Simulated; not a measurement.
# BeI2: a single-point run

The task is a single-point run on BeI2. The structure is shown as the input types it. The cell is built on a prototype (fluorite) and needn't be the phase found in nature.

Computed with an electronic-structure code (density functional or hybrid calculation with the settings of its input, plane waves (as first typed), unless a step's input says otherwise).

8 further runs of the same task are left out: 8 that didn't finish.

**1. The system as given**

The structure is cubic, space group Fm-3m (No. 225). Conventional cell: a = 7.207 Å, b = 7.207 Å, c = 7.207 Å, α = 90.00°, β = 90.00°, γ = 90.00°. Be (site symmetry m-3m) has 8 I at 3.12 Å as nearest neighbours. Around I (site symmetry -43m) lie 4 Be at 3.12 Å.

As a file:

```cif
data_structure
_symmetry_space_group_name_H-M 'P 1'
_symmetry_Int_Tables_number 1
_cell_length_a 5.0962
_cell_length_b 5.0962
_cell_length_c 5.0962
_cell_angle_alpha 60.000
_cell_angle_beta 60.000
_cell_angle_gamma 60.000
_cell_volume 93.59
loop_
_atom_site_label
_atom_site_type_symbol
_atom_site_fract_x
_atom_site_fract_y
_atom_site_fract_z
_atom_site_occupancy
Be1 Be 0.00000 0.00000 0.00000 1
I1 I 0.25000 0.25000 0.25000 1
I2 I 0.75000 0.75000 0.75000 1
```

**2. Input and run**

Input file input.yaml:

```yaml
crystal:
  lattice:
    - [0.0, 3.6035510872, 3.6035510872]
    - [3.6035510872, 0.0, 3.6035510872]
    - [3.6035510872, 3.6035510872, 0.0]
  atoms:
    - { symbol: Be, position: [0.0, 0.0, 0.0] }
    - { symbol: I, position: [0.25, 0.25, 0.25] }
    - { symbol: I, position: [0.75, 0.75, 0.75] }
kpoints:
  mp_grid: { grid: [4, 4, 4] }
hamiltonian:
  xc: pbesol
scf:
  occupations: { method: fermi_dirac, width: 0.02 }
  n_extra_bands: 4
  max_iter: 71
output:
  forces: true
  stress: true
  eigenvalues: true
basis:
  ecutrho_ratio: 2
```

Launch:

```sh
> dft run input.yaml --threads 4 --pin off --max-ram 3686MiB --backend cpu --events-out ev --progress --plain --runs-dir out
```

**Question.** How will this run end, and is anything wrong with its input?

The run converged and reported no error, with warnings (cutoff below recommended). Its log warns: «basis.ecutrho_ratio = 2 (ecutrho = 840 eV) is below the records' recommended 1680 eV»

The suspect setting: basis.ecutrho_ratio is 2. The density grid can't hold the products of the orbitals.

Run again and compare: delete basis.ecutrho_ratio (the default then holds).

Time and hardware: of two timed runs behind this (inputs of 3 atoms), the shorter took 0.66 s of wall time and the longer 0.72 s, on 4 threads (processor not recorded). Among them: PBEsol single point, 0.66 s. The program was a development build.
